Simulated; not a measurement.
The system is MgSe.

```
CELL_PARAMETERS angstrom
4.49026 0.00000 0.00000
-2.24513 3.88868 0.00000
0.00000 0.00000 2.75881
ATOMIC_POSITIONS crystal
Mg 0.00000 0.00000 0.00000
Se 0.66667 0.33333 0.50000
```

The cell was built by a generator and needn't be a form met in nature.

- Program: an electronic-structure code
- Task: relaxation of cell and atoms
- Functional: HF
- Potentials or basis: built-in PAW
- Cutoff: 420 eV (not typed: the program's choice for these potentials)
- k mesh: 4 × 4 × 5
- Occupations: fermi-dirac, width 0.05 eV
- Spin: no spin polarisation

At the start: volume 24.09 Å³/atom.

Q: Where does the relaxation end?

A: It ends after 12 steps and the volume is 22.75 Å³/atom (-5.5 %); space group P-6m2 (No. 187, to 0.05 Å).

Step by step:
```tsv
step	energy change (eV)	largest force (eV/Å)	volume (Å³)
1	0.0000	0.0000	48.17
2	-0.3696	0.0000	49.15
3	-1.1819	0.0000	47.72
4	-1.7899	0.0000	47.23
5	-2.2101	0.0000	45.72
6	-2.3344	0.0000	47.05
7	-2.3804	0.0000	45.40
8	-2.3809	0.0000	45.20
9	-2.3972	0.0000	45.20
10	-2.3984	0.0000	45.41
11	-2.3985	0.0000	45.50
12	-2.3986	0.0000	45.50
```

Final structure:
```cif
data_structure
_symmetry_space_group_name_H-M 'P 1'
_symmetry_Int_Tables_number 1
_cell_length_a 3.8649
_cell_length_b 3.8649
_cell_length_c 3.5175
_cell_angle_alpha 90.000
_cell_angle_beta 90.000
_cell_angle_gamma 120.000
_cell_volume 45.50
loop_
_atom_site_label
_atom_site_type_symbol
_atom_site_fract_x
_atom_site_fract_y
_atom_site_fract_z
_atom_site_occupancy
Mg1 Mg 0.00000 0.00000 0.00000 1
Se1 Se 0.66667 0.33333 0.50000 1
```

Caveat: the k mesh is coarse (spacing up to 0.46 Å⁻¹), so the values aren't converged, least of all with exact exchange; the plane-wave basis is chosen anew once the cell has moved, so the energies of steps on either side of that aren't comparable; the PAW data sets come from PBE, with cores solved anew for the run's functional, which leaves a small shift of forces and pressure.

Time and hardware: the HF cell relaxation behind this (2 atoms in its input) needed 4.3 min of wall time on one NVIDIA H100 GPU, with 2 threads of AMD EPYC 7R13 (Zen 3). The host was shared with other jobs. The program was a development build.
